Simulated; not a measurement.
The calculation used an electronic-structure code, DFT PBE, scalar-relativistic, plane waves, PAW. Several structures of KVF3 were relaxed, and the powder pattern of one of them was computed from 10° to 70° in 2θ (λ = 1.5406 Å; lines under 1 % are left out).

Cu Kα1 powder pattern (kinematic, no thermal factors).
```tsv
2θ (°)	relative intensity
12.65	12
25.46	29
27.70	3
28.44	100
30.56	33
33.83	2
37.98	29
38.60	5
42.81	9
48.17	16
49.00	49
50.82	2
52.29	11
53.98	19
56.02	17
57.63	11
58.86	5
63.62	4
64.05	5
66.81	2
67.06	2
```

Question: Which structure gives it?
1.

```
K V F
1.0
     4.10935    0.00000    0.00000
     0.00000    4.10935    0.00000
     0.00000    0.00000    4.10935
K V F
1 1 3
Cartesian
  2.0547 2.0547 2.0547
  0.0000 0.0000 0.0000
  2.0547 0.0000 0.0000
  0.0000 2.0547 0.0000
  0.0000 0.0000 2.0547
```

2.

```
K V F
1.0
     3.71506    0.00000    0.00000
    -1.85753    3.21734    0.00000
     0.00000    0.00000   13.98382
K V F
2 2 6
Direct
  0.00000 0.00000 0.50000
  0.00000 0.00000 0.00000
  0.66667 0.33333 0.75000
  0.33333 0.66667 0.25000
  0.66667 0.33333 0.60772
  0.00000 0.00000 0.75000
  0.66667 0.33333 0.89228
  0.00000 0.00000 0.25000
  0.33333 0.66667 0.39228
  0.33333 0.66667 0.10772
```

3.

```
K V F
1.0
     5.89235    0.00000    0.00000
     0.00000    5.89235    0.00000
     0.00000    0.00000    4.18924
K V F
2 2 6
Cartesian
  0.0000 2.9462 2.0946
  2.9462 0.0000 2.0946
  2.9462 2.9462 0.0000
  0.0000 0.0000 0.0000
  1.4466 4.3928 0.0000
  4.4457 1.4995 0.0000
  1.4995 1.4466 0.0000
  4.3928 4.4457 0.0000
  2.9462 2.9462 2.0946
  0.0000 0.0000 2.0946
```

Answer: 2. Its strongest line, at 2θ = 28.44°, has d = λ/(2 sin θ) = 3.135 Å and is the (1 0 1) reflection of the conventional P6_3/mmc cell with a = 3.715 Å, c = 13.984 Å. The others have their strongest lines at 30.7° (1); 30.2° (3).

The cells needn't be stable.
